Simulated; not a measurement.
An input:

```yaml
crystal:
  lattice:
    - [2.9734986949, 0.0, 0.0]
    - [0.0, 2.9734986949, 0.0]
    - [0.0, 0.0, 2.9734986949]
  atoms:
    - { symbol: Sc, position: [0.0, 0.0, 0.0] }
hamiltonian:
  xc: pbe
  pseudopotentials:
    kind: paw
    paw:
      Sc: "pseudopotentials/Sc.paw"
basis:
  ecutwfc: 420
  fft_grid_basis: typed
kpoints:
  mp_grid: { grid: [17, 17, 17], shift: [0, 0, 0] }
magnetization:
  spin_polarized: false
scf:
  occupations: { method: fermi_dirac, width: 0.1 }
```

Output

```
Engine: dft, x86_64-unknown-linux-gnu
Pseudopotentials: kind: paw
Pseudopotential: Sc, paw, valence charge 11, recommended cutoff 420 eV (normal) 
Functional definition: PBE
  parameter kappa = 0.804
  parameter beta = 0.06672455060314922
  exchange = pbe_x(kappa = kappa, mu = beta*pi^2/3)
  correlation = pbe_c(beta = beta)
Crystal: 1 atoms, lattice volume = 26.291 Å³
Basis set: ecut = 420 eV, 485 PW (Γ)
Bands: 10, of which v1, the nominal top of the filled ones, is band 6 counted from 1 (5 counted from 0)
Symmetry: 48 space group operations
Space group: Pm-3m (ITA 221), of the structure as read, at distance tolerance 3.0e-5 Å
k-points: 165 of 4913
Non-local potential: Sc, projectors of the file, l = 0: 3, l = 1: 2, l = 2: 3, l = 3: 1
PAW form: soft (Blöchl's): semilocal exchange-correlation on the pseudo side does not see the compensation charge
PAW one-centre angular grid: Sc, 590 points (default); XC on 64 Gauss nodes
Initial density: superposition of atomic densities (neutral atoms: chi_scale 0, normalization atom), corrected by the library's trained network
Initial wavefunctions: pseudopotential atomic-orbital guess
Functional: x = pbe(κ = 0.804, μ = 0.2195149727645171), c = pbe(β = 0.06672455060314922)
SCF iter   1: F=—  HF=-2135.091337 eV  |F-HF|=—  |Δ(HF+E_count)|=         —  Δρ=5.95e-3  dr2=9.79e-3  ethr=1.77e-3  ⟨swp⟩=4.2  Hψ=8889  notcnv=0
SCF iter   2: F=—  HF=-2135.089466 eV  |F-HF|=—  |Δ(HF+E_count)|=   1.87e-3  Δρ=3.19e-3  dr2=2.77e-3  ethr=8.90e-5  ⟨swp⟩=1.0  Hψ=2970  notcnv=0
SCF iter   3: F=—  HF=-2135.088965 eV  |F-HF|=—  |Δ(HF+E_count)|=   5.01e-4  Δρ=4.24e-4  dr2=5.99e-5  ethr=2.52e-5  ⟨swp⟩=1.9  Hψ=1872  notcnv=0
SCF iter   4: F=—  HF=-2135.088966 eV  |F-HF|=—  |Δ(HF+E_count)|=   8.65e-7  Δρ=1.21e-4  dr2=4.18e-6  ethr=5.45e-7  ⟨swp⟩=2.6  Hψ=2458  notcnv=0
iter 5 did not close the SCF: its close was put off for the readings that it lacked (scf_convergence_deferred on its scf_iter line)
SCF iter   5: F=-2135.088965 eV  HF=-2135.088965 eV  |F-HF|=8.37e-9  |Δ(HF+E_count)|=   4.94e-7  Δρ=1.17e-5  dr2=2.79e-8  ethr=3.80e-8  ⟨swp⟩=3.0  Hψ=2827  notcnv=0
SCF iter   6: F=-2135.088965 eV  HF=-2135.088965 eV  |F-HF|=7.05e-11  |Δ(HF+E_count)|=   1.46e-8  Δρ=7.49e-7  dr2=1.11e-10  ethr=2.54e-10  ⟨swp⟩=1.0  Hψ=4418  notcnv=0
SCF 1 converged in 6 iterations: F = -2135.088965 eV  dr2 = 1.11e-10
SCF converged after 6 iterations
Free energy (F): -2135.088965 eV
Harris-Foulkes:  -2135.088965 eV  (|F-HF|=7.05e-11)
Internal energy: -2135.000303 eV  (E = F + TS)
E sigma→0 (E₀):  -2135.044634 eV
Entropy (-TS):   -0.088662 eV (-88.662 meV/atom)
Fermi energy:    8.654277 eV
--- Per-component energies (eV) ---
  E_band       = -177.600763
  E_kinetic    = 260.729940
  E_local      = -901.319023  (includes V_loc(G=0)·N_el)
  E_nonlocal   = 85.023765
  E_hartree    = 311.710356
  E_xc         = -103.705360
  E_vxc        = -128.324428  (∫ρ·V_xc dr)
  E_paw        = -956.165807  (= ΣΔE_a)
  E_vpaw       = -117.131664  (= ΣTr[D̂ρ^β])
  E_aug_tail   = 0.000011  (compensation charges beyond the density's cutoff)
  E_ewald      = -831.274186
  E_smearing   = -0.088662  (= −TS)
  E_closure    = 0.000000  (closes the sum)
  Σ components = -2135.088965   (vs F -2135.088965, Δ=0.00e0)
```

Launched by

```sh
dft run input.yaml --threads 1 --pin off --max-ram 3584MiB --backend cpu --events-out ev --progress --plain --runs-dir out
```

On 1 thread of Intel(R) Xeon(R) Platinum 8259CL CPU @ 2.50GHz (Skylake/Cascade Lake) (shared host) this took about 3.4 s of wall time and 3.3 s of CPU time.
